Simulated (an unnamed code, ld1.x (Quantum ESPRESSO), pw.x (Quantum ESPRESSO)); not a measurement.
# Equation-of-state test of one PAW potential (F)

- Element: fluorine (F)
- Generator: ld1.x (Quantum ESPRESSO) 7.5
- Type: PAW
- Functional: PBE
- Relativity: scalar-relativistic
- Frozen core: [He]
- Valence charge: 7
- Reference configuration: 2s2 2p5
- Partial waves: 2s (bound): rcut 0.55, rcutus 0.70 bohr; 2s channel at 3.2 Ry: rcut 0.55, rcutus 0.70 bohr; 2p (bound): rcut 1.75, rcutus 1.95 bohr; 2p channel at 2.2 Ry: rcut 1.75, rcutus 1.95 bohr; 3d channel at -0.1 Ry: rcut 1.55, rcutus 1.90 bohr; 3d channel at 0.8 Ry: rcut 1.55, rcutus 1.90 bohr
- Local potential: all-electron potential smoothed inside 1.40 bohr (lloc = -1)
- Core correction: none
- Augmentation charge: PSQ, inside the norm-conserving radii

Atomic tests: cutoffs needed: 60 Ry and 90 Ry (the cutoffs (Ry, on a coarse ladder) from which the occupation-weighted sum of valence levels, in a spherical-Bessel basis at the reference potential, stays within 10 and 1 mRy of its value at 400 Ry); ghost test: no extra level below or beside the all-electron valence levels (s, p, d, f tested) (spherical-Bessel basis up to 400 Ry, 20 bohr box); largest excitation error: -134 meV (all-electron minus pseudo) for 2s2 2p2, out of 7 test configurations.

Crystal test: bcc F in pw.x 7.5, no spin, 17³ k-points, Fermi–Dirac smearing 0.01 Ry, cutoffs 110/900 Ry. The reference is all-electron LAPW (unnamed code) with the same functional, mesh and smearing; V0 and B0 come from Birch–Murnaghan fits to the pressures at five volumes. Errors are pseudo minus all-electron; Δ is the rms difference of the E(V) curves that follow from these fits, minima aligned, over ±6 % about the mean V0. Mesh and smearing are coarse, so the numbers serve the comparison and aren't converged zero-temperature values; the lattice is a test structure that the element need not adopt.

```tsv
V (Å³/atom)	P all-electron (GPa)	P pseudo (GPa)
9.813	2.64	2.14
10.072	1.15	0.66
10.330	-0.11	-0.48
10.588	-1.17	-1.51
10.847	-2.06	-2.42
```

All-electron: a0 = 2.742 Å (V0 = 10.31 Å³/atom), B0 = 46.8 GPa.

Pseudopotential: mean pressure error (GPa): -0.42; a0 (Å): 2.734; a0 error (%): -0.29; B0 error (%): +0.9; Δ (meV/atom): 0.9.

Q: At the middle volume, how do free energy and pressure move when the wave cutoff is lowered (ecutrho held at 900 Ry)?

A:

```csv
cutoff (Ry),shift of F (meV/atom),shift of P (GPa)
50,+226.3,-9.65
66,+44.6,-3.63
88,+1.2,-0.06
```

Input at the middle volume:

```
&control
  calculation='scf', prefix='x', pseudo_dir='./', outdir='./tmp', tstress=.true., disk_io='low'
/
&system
  ibrav=0, nat=1, ntyp=1, ecutwfc=110, ecutrho=900, nbnd=11,
  occupations='smearing', smearing='fd', degauss=0.01
/
&electrons
  conv_thr=1e-09, mixing_beta=0.4, electron_maxstep=70
/
ATOMIC_SPECIES
F 1.0 F.UPF
CELL_PARAMETERS angstrom
  -1.37197683 1.37197683 1.37197683
  1.37197683 -1.37197683 1.37197683
  1.37197683 1.37197683 -1.37197683
ATOMIC_POSITIONS crystal
F 0.0000 0.0000 0.0000
K_POINTS automatic
17 17 17 0 0 0
```

```bash
pw.x < F.scf.in > F.scf.out
```

Lines of the output:

```
Message from routine setup:
     using ibrav=0 with symmetry is DISCOURAGED, use correct ibrav instead
     lattice parameter (alat)  =       4.4906  a.u.
     unit-cell volume          =      69.7103 (a.u.)^3
     number of electrons       =         7.00
     number of Kohn-Sham states=           11
     kinetic-energy cutoff     =     110.0000  Ry
     charge density cutoff     =     900.0000  Ry
     scf convergence threshold =      1.0E-09
     Exchange-correlation= SLA  PW   PBX  PBC
     number of k points=   165  Fermi-Dirac smearing, width (Ry)=  0.0100
     iteration #  1     ecut=   110.00 Ry     beta= 0.40
     total energy              =     -59.14048581 Ry
     estimated scf accuracy    <       0.00001262 Ry
     iteration #  2     ecut=   110.00 Ry     beta= 0.40
     total energy              =     -59.14048564 Ry
     estimated scf accuracy    <       0.00000704 Ry
     iteration #  3     ecut=   110.00 Ry     beta= 0.40
     total energy              =     -59.14048756 Ry
     estimated scf accuracy    <       0.00000066 Ry
     iteration #  4     ecut=   110.00 Ry     beta= 0.40
     total energy              =     -59.14048772 Ry
     estimated scf accuracy    <       0.00000002 Ry
     iteration #  5     ecut=   110.00 Ry     beta= 0.40
     the Fermi energy is    -1.0766 ev
!    total energy              =     -59.14048775 Ry
     estimated scf accuracy    <          3.4E-10 Ry
     smearing contrib. (-TS)   =      -0.01060599 Ry
     The total energy is F=E-TS. E is the sum of the following terms:
     one-electron contribution =     -16.81450211 Ry
     hartree contribution      =      11.77766807 Ry
     xc contribution           =      -8.87134588 Ry
     ewald contribution        =     -34.38985589 Ry
     one-center paw contrib.   =     -10.83184595 Ry
     convergence has been achieved in   5 iterations
          total   stress  (Ry/bohr**3)                   (kbar)     P=       -4.79
```

The run at the middle volume (165 k-points, 5 iterations) took about 32 s on one core of a shared host (Neoverse-V1, 32 threads, 247 GiB, load 32).
